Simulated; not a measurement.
**Structures of Zr$_{2}$Ga$_{3}$: which is lowest?**

Plane-wave DFT with scalar-relativistic PAW potentials, cutoff 420 eV, Γ-centred meshes chosen by cell and gap, Gaussian smearing with energies taken to zero width. Every cell was relaxed (cell and atoms) in a run of its own, within the symmetry of its start. Functional: PBE.

Relaxed structures (starts from databases or built by putting these elements on another compound's sites):
A. P-3m1, 5 atoms in the computed cell, a = 4.607 Å, c = 5.755 Å; sites (symmetry × multiplicity) Zr 3m. × 2, Ga -3m. × 1 + 3m. × 2; start: built
B. R-3m, 5 atoms in the computed cell, a = 4.183 Å, c = 18.940 Å; sites (symmetry × multiplicity) Zr 3m × 6, Ga -3m × 3 + 3m × 6; start: built

Rank them by energy. Could pressure change the order?

| structure | group | E − E(lowest) (meV/atom) | V (Å³/atom) | gap on mesh (eV) |
| --- | --- | --- | --- | --- |
| B | R-3m | 0.0 | 19.14 | 0.00 |
| A | P-3m1 | 240 | 21.16 | 0.00 |

B is lowest, 240 meV/atom under A. The lowest is also the densest of these, so pressure wouldn't bring one of the others in at first order. Other structures may lie lower than all of these, and vibrations aren't counted.

Cost: of two timed runs behind this (PBE cell relaxation; inputs of 5 atoms), the shorter took 96 s of wall time and the longer 1.9 min, on one thread of Intel Xeon 6975P-C (Granite Rapids). The hosts were shared, so the times are rough. The program was a development build.
